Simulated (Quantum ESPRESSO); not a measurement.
**PtS: Hubbard U from linear response under several settings**

```
Pt S
1.0
     0.00000    2.89541    2.89541
     2.89541    0.00000    2.89541
     2.89541    2.89541    0.00000
Pt S
1 1
Cartesian
  0.0000 0.0000 0.0000
  1.4477 1.4477 1.4477
```

The cell comes from a database or a generator and needn't be the stable form of this composition.

All runs used Quantum ESPRESSO 7.5; potentials PseudoDojo 0.4.1 SR LDA standard; k mesh 4 × 4 × 4; given cell; no spin polarisation; cutoff 1034 eV; occupations fermi-dirac, width 0.05 eV.

| level | projectors | U typed (eV) | q mesh | with V | state | U computed (eV) |
| --- | --- | --- | --- | --- | --- | --- |
| LDA+U | atomic | 0.0 | 2 × 2 × 2 | no | metal | Pt 5.6 |
| LDA+U | atomic | 2.0 | 2 × 2 × 2 | no | metal | Pt 6.0 |
| LDA+U | atomic | 4.0 | 2 × 2 × 2 | no | metal | ? |
| LDA+U | atomic | 6.0 | 2 × 2 × 2 | no | metal | Pt 7.1 |
| LDA+U | atomic | 8.0 | 2 × 2 × 2 | no | metal | Pt 7.8 |

What stands in the row left open?

U computed Pt 6.5 eV.

Caveats: all runs use coarse meshes; U without spin polarisation on a metal has little footing.

For the row left open. Caveat: the k mesh is coarse (spacing up to 0.47 Å⁻¹), so the values aren't converged; U without spin polarisation on a metal has little footing.

Cost: 5 timed runs behind this (inputs of 2 atoms) needed 3.3 to 3.7 min of wall time each (median 3.6 min), on one thread of Arm Neoverse V1. The hosts were shared with other jobs, which can slow a run.
